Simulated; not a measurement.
# Al started in the widest void in zincblende AlAs, 65 atoms, charge +1

All numbers come from an electronic-structure code (PAW, plane waves, no spin–orbit coupling) at the single k point (¼, ¼, ¼) without its symmetry partners. The atoms were relaxed with PBEsol in a fixed cell; other functionals are single points on those atoms unless said otherwise. The valence top and gap of the host come from its small cell on a dense mesh, with the band extrema sought between the mesh points, lined up by the mean potential, PBEsol gap 1.34 eV, HSE06 gap 2.09 eV. The charge correction uses an assumed dielectric constant of 10.1.

Cell: a = 11.348 Å, b = 11.348 Å, c = 11.348 Å, α = 90.00°, β = 90.00°, γ = 90.00°.

Nearest atoms after relaxation, from the placed atom (for vacancies from the middle of the vacant sites): Al at 2.65 Å, Al at 2.65 Å, Al at 2.65 Å, Al at 2.65 Å, As at 2.82 Å, As at 2.83 Å, As at 2.83 Å, As at 2.85 Å.

Chemical potentials μ are those of reference phases of the elements at zero temperature by the same functional (the usual solids, diamond for C, grey Sn, and the molecules H2, N2, O2, F2, Cl2, Br2 and S8).

| functional | E(defect) − E(host) − Σ nμ + q·E_VBM (eV) | monopole (eV) | alignment (eV) | formation energy at E_F = VBM (eV) | moment (μB) | wall time, shared host |
| --- | --- | --- | --- | --- | --- | --- |
| PBEsol | 1.36 | 0.18 | 0.08 | 1.62 | 0 (no spin) | 4 s on NVIDIA GB200 (relaxation) |

(1) Estimate the formation energy and moment that HSE06 gives on these atoms.

(2) How does the monopole term follow by hand for this cubic cell?

HSE06 one-electron levels near the gap (the ten most localised at most), from the host's valence top, not corrected for the charge's images:

| level (eV) | spin | filling | atoms sharing it | element of the atom with most weight |
| --- | --- | --- | --- | --- |
| -0.19 | both | 2.00 | 52.2 | spread |
| -0.19 | both | 2.00 | 52.2 | spread |
| 1.01 | both | 2.00 | 13.7 | Al |

All elements are taken at their own reference at once; growth conditions shift these energies, within the limits that competing phases set.

One k point and a cell of this size can leave errors of several tenths of an eV in such numbers.

## Answers

(1) 1.76 eV at E_F = VBM (1.49 eV before the monopole term 0.18 eV and the alignment 0.09 eV), moment 0 (no spin).

(2) q²·α·e²/(4πε₀)/(2εL) with the Madelung constant α = 2.837 and e²/4πε₀ = 14.40 eV·Å: 1 × 2.837 × 14.40 / (2 × 10.1 × 11.348) = 0.18 eV.
